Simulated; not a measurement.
The calculation used DFT PBE, scalar-relativistic, plane waves, PAW. Settings: cutoff 420 eV, Γ-centred meshes spaced at most about 0.3 Å⁻¹, and about 0.25 Å⁻¹ or finer for metals (2π included), Gaussian smearing. No spin polarisation.

All energies are static (0 K, no zero-point motion).

Compare these two cells of La2N3O, each relaxed at this level.

A.

```
La N O
1.0
     4.08887    0.00000    0.00000
    -0.00082    4.44558    0.00000
    -1.42083   -2.14238    6.89919
La N O
2 3 1
Cartesian
  2.7853 -1.1964 5.7928
  0.7173 1.0239 3.6448
  1.9996 0.9859 0.9421
  2.9109 0.9989 1.6758
  0.7207 -1.1973 4.5244
  2.7800 1.0255 4.9802
```

B.

```
La N O
1.0
    -2.05333    2.05333    7.45539
     2.05333   -2.05333    7.45539
     2.05333    2.05333   -7.45539
La N O
2 3 1
Cartesian
  0.0000 0.0000 4.8684
  0.0000 0.0000 10.0423
  0.0000 0.0000 0.5866
  0.0000 0.0000 14.3241
  0.0000 2.0533 3.7277
  2.0533 0.0000 3.7277
```

Question: Which would you expect to be lower, and how large is the difference?

Answer: A is lower, by 121 meV/atom. A has space group P1 (No. 1), 20.9 Å³/atom and no gap on its mesh; B has space group I-4m2 (No. 119), 21.0 Å³/atom and no gap. Counting N or O atoms around La (for each partner element, those within 1.25 times its shortest distance or 1.15 times the sum of covalent radii, where it is the nearest in units of that sum or under 1.3; a plus sign parts groups by distance over the sum of covalent radii; a slash parts the counts of unlike sites), A has La 4+3/7 and B has La 4. A and B both hold N–N pairs. In A, La on its first site has 2 O at 2.37 Å, 2 N at 2.39–2.42 Å, 1 N at 2.78 Å and 2 N at 3.01–3.07 Å; N on its first site has 1 N at 1.17 Å, 1 La at 2.78 Å and 2 La at 2.99–3.01 Å; around O lie 4 La at 2.37–2.46 Å; 3 more sites not described. In B, La has 2 N at 2.35 Å and 2 O at 2.35 Å; N on a site of symmetry 2mm is surrounded by 1 N at 1.17 Å; O has 4 La at 2.35 Å and 4 N at 2.90 Å; 1 more site not described. Both come from invented guesses.

In P1, I-4m2 an odd number of electrons in the primitive cell allows no gap without spin; a larger cell or a magnetic state could open one. A magnetic state wasn't ruled out in cells without spin, among them P1, I-4m2. Cells relaxed within their symmetry can be saddle points.
